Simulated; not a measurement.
A single layer of LaSeBr after relaxation:

```
CELL_PARAMETERS angstrom
4.21607 0.00000 0.00000
-2.10804 3.65122 0.00000
0.00000 0.00000 32.00000
ATOMIC_POSITIONS crystal
La 0.00000 0.00000 0.50483
Se 0.33333 0.66667 0.55365
Br 0.33333 0.66667 0.44152
```

All numbers below come from DFT PBE+D3(BJ), scalar-relativistic, plane waves, PAW. Cutoff 420 eV; k points 9×9×1 on the computed 3-atom cell (Γ-centred); Gaussian smearing, width 0.02 eV; no spin polarisation. No periodic images along c.

For the sheet, the band gap on the sampled k points is 2.39 eV. The least direct gap is 2.39 eV (the gap is direct) and the ionisation potential from the Kohn-Sham band edge is 7.05 eV (top face), 6.44 eV (bottom face). The electron affinity from the Kohn-Sham band edge is 4.66 eV (top face), 4.04 eV (bottom face) and the bader charges (e) is La1 1.72, Se2 -1.03, Br3 -0.69.

Path Γ–M–K–Γ, 16 steps a segment, one row in 4; levels in eV from the Fermi level, bands counted among those of the PAW valence electrons:

```tsv
k (1/Å)	point	band 15	band 16	band 17	band 18	band 19	band 20
0.000	Γ	-1.66	-1.66	-1.61	1.41	2.07	2.07
0.215		-1.91	-1.65	-1.45	1.48	2.04	2.04
0.430		-2.14	-1.57	-1.32	1.34	1.98	2.05
0.645		-2.19	-1.48	-1.31	1.26	1.95	2.02
0.860	M	-2.17	-1.44	-1.36	1.35	1.94	2.01
0.985		-2.14	-1.49	-1.31	1.33	1.93	2.01
1.109		-2.13	-1.53	-1.25	1.30	1.90	2.02
1.233		-2.16	-1.51	-1.23	1.30	1.85	2.02
1.357	K	-2.17	-1.50	-1.23	1.31	1.82	2.01
1.606		-2.19	-1.53	-1.20	1.21	1.91	2.02
1.854		-2.20	-1.55	-1.25	1.28	1.96	2.05
2.102		-1.96	-1.64	-1.42	1.48	2.03	2.04
2.351	Γ	-1.66	-1.66	-1.61	1.41	2.07	2.07
```

Spin-orbit coupling is left out, which matters for the bands of heavy elements. Empty f levels come out too low without a Hubbard U and can form the conduction band's edge or flat bands above it. The sheet is a generated trial structure of the 1H type, which may not exist.

The PBE+D3(BJ) single point behind this (3 atoms in its input) took 34 s on 2 threads of Intel Xeon Platinum 8488C (Sapphire Rapids), with a peak memory of 0.8 GiB. Launch command: `dft run input.yaml --threads 2 --pin off --max-ram 5632MiB --backend cpu --events-out ev --progress --plain --runs-dir out`. The host was shared, so the time is rough. The program was a development build.
